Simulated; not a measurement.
The calculation used an electronic-structure code, DFT PBE, scalar-relativistic, plane waves, PAW, and for the lanthanide a 4f-in-core norm-conserving potential. All cells share a 630 eV cutoff and Γ-centred k meshes spaced at most about 0.3 Å⁻¹ (about 0.25 or finer for metals, 2π included). No spin polarisation.

Temperature and zero-point effects are left out.

Question: Which of these relaxed structures of LiDy4Ru is the lowest in energy?
A.

```cif
data_structure
_symmetry_space_group_name_H-M 'R-3m:H'
_symmetry_Int_Tables_number 166
_cell_length_a 5.0903
_cell_length_b 5.0903
_cell_length_c 21.9398
_cell_angle_alpha 90.000
_cell_angle_beta 90.000
_cell_angle_gamma 120.000
_cell_volume 492.32
loop_
_atom_site_label
_atom_site_type_symbol
_atom_site_symmetry_multiplicity
_atom_site_Wyckoff_symbol
_atom_site_fract_x
_atom_site_fract_y
_atom_site_fract_z
_atom_site_occupancy
Li1 Li 3 b 0.33333 0.66667 0.16667 1
Dy1 Dy 6 c 0.66667 0.33333 0.03560 1
Dy2 Dy 6 c 0.00000 0.00000 0.12112 1
Ru1 Ru 3 a 0.00000 0.00000 0.00000 1
```

B.

```cif
data_structure
_symmetry_space_group_name_H-M 'P4/mmm'
_symmetry_Int_Tables_number 123
_cell_length_a 4.7864
_cell_length_b 4.7864
_cell_length_c 7.0429
_cell_angle_alpha 90.000
_cell_angle_beta 90.000
_cell_angle_gamma 90.000
_cell_volume 161.35
loop_
_atom_site_label
_atom_site_type_symbol
_atom_site_symmetry_multiplicity
_atom_site_Wyckoff_symbol
_atom_site_fract_x
_atom_site_fract_y
_atom_site_fract_z
_atom_site_occupancy
Li1 Li 1 c 0.50000 0.50000 0.00000 1
Dy1 Dy 4 i 0.00000 0.50000 0.24169 1
Ru1 Ru 1 a 0.00000 0.00000 0.00000 1
```

C.

```cif
data_structure
_symmetry_space_group_name_H-M 'I4/mmm'
_symmetry_Int_Tables_number 139
_cell_length_a 6.9771
_cell_length_b 6.9771
_cell_length_c 6.5953
_cell_angle_alpha 90.000
_cell_angle_beta 90.000
_cell_angle_gamma 90.000
_cell_volume 321.06
loop_
_atom_site_label
_atom_site_type_symbol
_atom_site_symmetry_multiplicity
_atom_site_Wyckoff_symbol
_atom_site_fract_x
_atom_site_fract_y
_atom_site_fract_z
_atom_site_occupancy
Li1 Li 2 b 0.00000 0.00000 0.50000 1
Dy1 Dy 8 f 0.25000 0.25000 0.25000 1
Ru1 Ru 2 a 0.00000 0.00000 0.00000 1
```

Answer: A. The next of these, B, lies 22 meV/atom higher. Forms: A R-3m; B P4/mmm; C I4/mmm. Counting all near atoms (those within 1.25 times the shortest distance at each site; a plus sign parts nearer from farther groups; a slash parts the counts of unlike sites): A has Li 6, Dy 1+3/9, Ru 2+6; B has Li 8+4, Dy 4+6, Ru 8+4; C has Li 8+2, Dy 4+6, Ru 8+2. All come from invented guesses. The lowest form computed isn't among them: it has space group C2/m (No. 12), 26.4 Å³/atom and lies 83 meV/atom below the best shown.

For metals, differences of a few meV/atom aren't resolved. Cells relaxed within their symmetry can be saddle points. Some candidate types were left out of the draw beforehand, so a known form may be missing.

The lanthanide is trivalent by construction, without f bands, f moments or other valences.
